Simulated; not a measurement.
## CrAs, relaxation

input.yaml:

```yaml
crystal:
  lattice:
    - [0.0, 2.78069668, 2.78069668]
    - [2.78069668, 0.0, 2.78069668]
    - [2.78069668, 2.78069668, 0.0]
  atoms:
    - { symbol: Cr, position: [0.0, 0.0, 0.0], spin: 3, spin_axis: [0.2795, -0.68306, -0.67477] }
    - { symbol: As, position: [0.25, 0.25, 0.25] }
kpoints:
  mp_grid: { grid: [7, 7, 7], shift: [0, 0, 0] }
magnetization:
  noncollinear: true
  spin_orbit: true
scf:
  occupations: { method: fermi_dirac }
  lower_state_search: "off"
hamiltonian:
  pseudopotentials: { kind: paw_fr }
  xc: pbesol
basis:
  ecutwfc: 420
  fft_grid_basis: typed
relax:
  max_steps: 40
  cell: { p_target: 0.0 }
  f_tol: 0.03
output:
  forces: true
  stress: true
  eigenvalues: true
  bader: true
  populations: true
  elf: true
  write_potential: true
  volumetric_format: npy
  dos:
    e_range: [-12, 8]
    de: 0.05
    projected: { site_lists: { As: [As], Cr: [Cr] } }
    method: { smearing: { sigma: 0.1, scheme: gaussian } }
  write_density: true
checkpoint:
  read: saved_state
```

Launch command:

```bash
dft run input.yaml --threads 2 --pin off --max-ram 3584MiB --backend cpu --events-out ev --progress --plain --runs-dir out
```

Origin of the cell: a known structure type with other elements, at an estimated volume, so it need not be a known compound.

The smearing width isn't typed, so it takes its default of 0.1 eV.

The saved state is a converged single point of the same cell, with its larger moments on Cr1 (non-collinear).

Steps («new basis» is an SCF on plane waves selected anew at the same cell):

```json
{"step": "1", "ΔF (meV/atom)": "0.0", "max force component (eV/Å)": "0.000", "P (GPa)": "-0.52", "volume (Å³)": "43.00", "SCF iterations": "12", "step was": "accepted"}
{"step": "2", "ΔF (meV/atom)": "-0.3", "max force component (eV/Å)": "0.000", "P (GPa)": "-0.18", "volume (Å³)": "42.78", "SCF iterations": "5", "step was": "accepted"}
{"step": "3", "ΔF (meV/atom)": "-0.3", "max force component (eV/Å)": "0.000", "P (GPa)": "0.00", "volume (Å³)": "42.66", "SCF iterations": "5", "step was": "accepted"}
{"step": "4", "ΔF (meV/atom)": "-0.2", "max force component (eV/Å)": "0.042", "P (GPa)": "-0.01", "volume (Å³)": "42.66", "SCF iterations": "9", "step was": "rejected"}
{"step": "5", "ΔF (meV/atom)": "-0.3", "max force component (eV/Å)": "0.000", "P (GPa)": "0.00", "volume (Å³)": "42.66", "SCF iterations": "6", "step was": "accepted"}
{"step": "6", "ΔF (meV/atom)": "-0.3", "max force component (eV/Å)": "0.000", "P (GPa)": "-0.01", "volume (Å³)": "42.66", "SCF iterations": "6", "step was": "new basis"}
```

Before:

Space group F-43m (No. 216); the run's cell has a = 3.932 Å, b = 3.932 Å, c = 3.932 Å, α = 60.00°, β = 60.00°, γ = 60.00°. Shortest distances: As–Cr 2.41 Å.

After:

Space group F-43m (No. 216); the run's cell has a = 3.922 Å, b = 3.922 Å, c = 3.922 Å, α = 60.00°, β = 60.00°, γ = 60.00°. Shortest distances: As–Cr 2.40 Å.

```yaml
crystal:
  lattice:
    - [0.00003, 2.77330, 2.77330]
    - [2.77339, -0.00002, 2.77335]
    - [2.77339, 2.77335, -0.00002]
  atoms:
    - { symbol: Cr, position: [0.00001, 0.00000, 0.00000] }
    - { symbol: As, position: [0.24999, 0.25000, 0.25000] }
```

```yaml
Free_energy_lowered_by: 0.3 meV/atom
Volume_change: -0.79 %
Final_pressure: -0.01 GPa
Relaxation_steps_listed: 6
Formation_energy_elements_under_the_same_functional_gases_as_molecules_uncorrected: 0.402 eV/atom
Total_moment: 2.93 μB
```

Time: 10 min on 2 threads of Arm Neoverse V1, on a shared host, peak memory 1.2 GiB, from a saved density.
